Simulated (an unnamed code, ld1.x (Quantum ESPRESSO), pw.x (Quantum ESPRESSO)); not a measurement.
**From atom to crystal: TM potential for N**

ld1.x (Quantum ESPRESSO) 7.5 input, shortened:

```
&input
   title='N', zed=7., rel=1, dft='PBE', iswitch=3,
   config='[He] 2s2 2p3 3d-2'
 /
 &inputp
   pseudotype=2, tm=.true., lloc=1,
   nlcc=.false.
 /
3
2S  1  0   2.00   0.00  1.14  1.14  0.0
3D  3  2  -2.00   0.05  2.46  2.46  0.0
2P  2  1   3.00   0.00  3.06  3.06  0.0
 &test
   configts(1)='2s2 2p3'
 /
```

Atomic tests: cutoffs needed: 45 Ry and 110 Ry (the cutoffs (Ry, on a coarse ladder) from which the occupation-weighted sum of valence levels, in a spherical-Bessel basis at the reference potential, stays within 10 and 1 mRy of its value at 400 Ry); ghost test: no extra level below or beside the all-electron valence levels (s, d, p, f tested) (spherical-Bessel basis up to 400 Ry, 20 bohr box); largest excitation error: +9954 meV (all-electron minus pseudo) for 2s1 2p0, out of 7 test configurations.

Crystal test: fcc N in pw.x 7.5, no spin, 18³ k-points, Fermi–Dirac smearing 0.01 Ry, cutoffs 135/540 Ry. The reference is all-electron LAPW (unnamed code) with the same functional, mesh and smearing; V0 and B0 come from Birch–Murnaghan fits to the pressures at five volumes. Errors are pseudo minus all-electron; Δ is the rms difference of the E(V) curves that follow from these fits, minima aligned, over ±6 % about the mean V0. Mesh and smearing are coarse, so the numbers serve the comparison and aren't converged zero-temperature values; the lattice is a test structure that the element need not adopt. Spin polarisation is left out.

All-electron: a0 = 3.123 Å (V0 = 7.61 Å³/atom), B0 = 177.0 GPa.

Q: How far does the potential miss the all-electron equation of state?

A: converged, but broken (pressure over 100 GPa off). The pressure does not cross zero within the volumes sampled, so no fit is given. The largest radius (3.06 bohr) exceeds half the bond length (2.09 bohr), so the spheres overlap, which is one possible source of error among others. A pressure error of this size marks a broken potential; the numbers have no physical meaning.

```csv
V (Å³/atom),P all-electron (GPa),P pseudo (GPa)
7.222,10.44,424.07
7.412,5.03,379.37
7.602,0.28,339.30
7.792,-3.90,303.36
7.982,-7.58,271.14
```

Q: At the middle volume, how do free energy and pressure move when the wave cutoff is lowered (ecutrho kept at four times it)?

A:

| cutoff (Ry) | shift of F (meV/atom) | shift of P (GPa) |
| --- | --- | --- |
| 61 | +64.1 | -0.03 |
| 81 | +41.5 | -1.98 |
| 108 | +5.5 | -0.90 |

Input at the middle volume:

```
&control
  calculation='scf', prefix='x', pseudo_dir='./', outdir='./tmp', tstress=.true., disk_io='none'
/
&system
  ibrav=0, nat=1, ntyp=1, ecutwfc=135, ecutrho=540, nbnd=9,
  occupations='smearing', smearing='fd', degauss=0.01
/
&electrons
  conv_thr=1e-09, mixing_beta=0.4, electron_maxstep=70
/
ATOMIC_SPECIES
N 1.0 N.UPF
CELL_PARAMETERS angstrom
  0.00000000 1.56062762 1.56062762
  1.56062762 0.00000000 1.56062762
  1.56062762 1.56062762 0.00000000
ATOMIC_POSITIONS crystal
N 0.0000 0.0000 0.0000
K_POINTS automatic
18 18 18 0 0 0
```

```bash
pw.x < N.scf.in > N.scf.out
```

Lines of the output:

```
Message from routine setup:
     using ibrav=0 with symmetry is DISCOURAGED, use correct ibrav instead
     lattice parameter (alat)  =       4.1707  a.u.
     unit-cell volume          =      51.3008 (a.u.)^3
     number of electrons       =         5.00
     number of Kohn-Sham states=            9
     kinetic-energy cutoff     =     135.0000  Ry
     charge density cutoff     =     540.0000  Ry
     scf convergence threshold =      1.0E-09
     Exchange-correlation= PBE
     number of k points=   195  Fermi-Dirac smearing, width (Ry)=  0.0100
     iteration #  1     ecut=   135.00 Ry     beta= 0.40
     total energy              =     -18.29180139 Ry
     estimated scf accuracy    <       0.00478858 Ry
     iteration #  2     ecut=   135.00 Ry     beta= 0.40
     total energy              =     -18.29143713 Ry
     estimated scf accuracy    <       0.00121025 Ry
     iteration #  3     ecut=   135.00 Ry     beta= 0.40
     total energy              =     -18.29156329 Ry
     estimated scf accuracy    <       0.00000581 Ry
     iteration #  4     ecut=   135.00 Ry     beta= 0.40
     total energy              =     -18.29156585 Ry
     estimated scf accuracy    <       0.00000104 Ry
     iteration #  5     ecut=   135.00 Ry     beta= 0.40
     total energy              =     -18.29156602 Ry
     estimated scf accuracy    <       0.00000002 Ry
     iteration #  6     ecut=   135.00 Ry     beta= 0.40
     total energy              =     -18.29156602 Ry
     estimated scf accuracy    <       0.00000001 Ry
     iteration #  7     ecut=   135.00 Ry     beta= 0.40
     the Fermi energy is    10.6069 ev
!    total energy              =     -18.29156602 Ry
     estimated scf accuracy    <          2.5E-11 Ry
     smearing contrib. (-TS)   =      -0.00236004 Ry
     The total energy is F=E-TS. E is the sum of the following terms:
     one-electron contribution =       4.40356766 Ry
     hartree contribution      =       1.27174801 Ry
     xc contribution           =      -4.53159854 Ry
     ewald contribution        =     -19.43292312 Ry
     convergence has been achieved in   7 iterations
          total   stress  (Ry/bohr**3)                   (kbar)     P=     3392.98
     Message from routine punch:
     Nothing written, as per user request (disk_io='none')
```

The run at the middle volume (195 k-points, 7 iterations) took about 19 s on one core of a shared host (Neoverse-V1, 32 threads, 247 GiB, load 26).
